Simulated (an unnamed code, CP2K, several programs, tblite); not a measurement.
Energy against volume for TiO2 in the fluorite structure, at fixed shape and fractional coordinates, computed by several methods (PBE and r2SCAN, where shown, with plane waves in the unnamed code); the cell shown is that of r2SCAN. The symmetry is Fm-3m (No. 225, cubic); conventional cell a = 4.794 Å, 9.18 Å³ an atom. Ti has 8 O at 2.08 Å; O has 4 Ti at 2.08 Å. The cell comes from a prototype generator: it can be a known phase or a hypothetical one. Spin polarisation is off. Energies count from each curve's lowest point; fits are third-order Birch-Murnaghan.

```
Ti O
1.0
     0.00000    2.39683    2.39683
     2.39683    0.00000    2.39683
     2.39683    2.39683    0.00000
Ti O
1 2
Direct
  0.00000 0.00000 0.00000
  0.25000 0.25000 0.25000
  0.75000 0.75000 0.75000
```

**Question.** r2SCAN, on the shape of its own relaxed cell, gives
```tsv
V (Å³/atom)	E (meV/atom)
8.629	31.73
8.904	7.52
9.179	0.00
9.455	6.73
9.730	25.65
```
What equilibrium volume and bulk modulus follow?

**Answer.** V₀ = 9.18 Å³ an atom and B₀ = 276 GPa.

**Question.** PBE, on the shape of its own relaxed cell, gives
```
V (Å³/atom)  E (meV/atom)
      8.826         29.21
      9.108          6.95
      9.390          0.00
      9.671          6.24
      9.953         23.60
```
What equilibrium volume and bulk modulus follow?

**Answer.** V₀ = 9.39 Å³ an atom and B₀ = 248 GPa.

GFN1-xTB (tblite), on the shape of the cell shown, as a cluster of 96 atoms at the zone centre:
```tsv
V (Å³/atom)	E (meV/atom)
8.078	87.32
8.629	22.22
9.179	0.00
9.730	8.05
10.281	38.22
```
This method gives a far smaller gap than DFT, or none.
V₀ = 9.28 Å³ an atom and B₀ = 139 GPa.

PBE/SZV (CP2K), on the shape of the cell shown:
```tsv
V (Å³/atom)	E (meV/atom)
8.078	216.16
8.629	68.60
9.179	4.37
9.730	0.00
10.281	40.08
```
V₀ = 9.49 Å³ an atom and B₀ = 251 GPa.

**Question.** PBE/DZVP (CP2K), on the shape of the cell shown, gives
```tsv
V (Å³/atom)	E (meV/atom)
8.078	185.80
8.629	53.53
9.179	0.00
9.730	3.74
10.281	50.36
```
What equilibrium volume and bulk modulus follow?

**Answer.** V₀ = 9.40 Å³ an atom and B₀ = 251 GPa.

Wall-clock times, where recorded: PBE single point in the unnamed code (5 runs, 3 atoms), 0.45 to 0.47 s each on 2 threads; r2SCAN single point in the unnamed code (5 runs, 3 atoms), 1.1 to 1.4 s each on 2 threads. They ran on Arm Neoverse V2. The hosts were shared, so the times are rough. The unnamed code was a development build.
